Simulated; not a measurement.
## AlAs5 polymorphs, one row open

Method: DFT PBE, scalar-relativistic, plane waves, PAW. All cells share a 420 eV cutoff and Γ-centred k meshes spaced at most about 0.3 Å⁻¹ (about 0.25 or finer for metals, 2π included). No spin polarisation.

All energies are static (0 K, no zero-point motion). Rows are sorted by volume; energies count from the lowest form computed. Coordination counts As atoms around Al (those within 1.25 times the shortest such distance or 1.15 times the sum of covalent radii; a plus sign parts nearer from farther groups; the shortest distance is added where it is long for a bond). The table shows 5 of 10 forms computed.

| row | form | source | atoms | coordination | V (Å³/atom) | gap on mesh (eV) | ΔE (meV/atom) |
| --- | --- | --- | --- | --- | --- | --- | --- |
| 1 | P6/mmm | invented | 6 | Al 8 | 19.4 | 0 | 241 |
| 2 | I4/mmm | invented | 6 | Al 8 | 21.4 | 0 | 334 |
| 3 | P-3m1 | invented | 12 | Al 3+1 | 24.0 | 0 | 0 |
| 4 | P3m1 | invented | 6 | Al 3+1 | 24.1 | 0 | 56 |
| 5 | P4/mmm | invented | 6 | Al 8 from 3.4 Å | 26.7 | 0 | ? |

The cell of row 5:

```cif
data_structure
_symmetry_space_group_name_H-M 'P4/mmm'
_symmetry_Int_Tables_number 123
_cell_length_a 6.4619
_cell_length_b 6.4619
_cell_length_c 3.8429
_cell_angle_alpha 90.000
_cell_angle_beta 90.000
_cell_angle_gamma 90.000
_cell_volume 160.47
loop_
_atom_site_label
_atom_site_type_symbol
_atom_site_symmetry_multiplicity
_atom_site_Wyckoff_symbol
_atom_site_fract_x
_atom_site_fract_y
_atom_site_fract_z
_atom_site_occupancy
Al1 Al 1 d 0.50000 0.50000 0.50000 1
As1 As 4 m 0.31429 0.00000 0.50000 1
As2 As 1 a 0.00000 0.00000 0.00000 1
```

**Question.** Estimate the missing energy, and say where the row ranks.

**Answer.** 0.71 eV/atom, which puts it above row 2, the highest in the table. Counting As atoms around Al, row 5 has Al 8 from 3.4 Å and the lowest form (row 3) has Al 3+1. Row 5 holds As–As pairs (shortest 2.40 Å); the lowest form (row 3) holds As–As nets (shortest 2.57 Å).

An observed structure of this formula, if there is one, may be missing.

Weakly bound directions are ill-defined at this level, which has no dispersion term (P-3m1, P3m1), and this can change margins and order among such cells. Cells relaxed within their symmetry can be saddle points. Some candidate types were left out of the draw beforehand, so a known form may be missing.
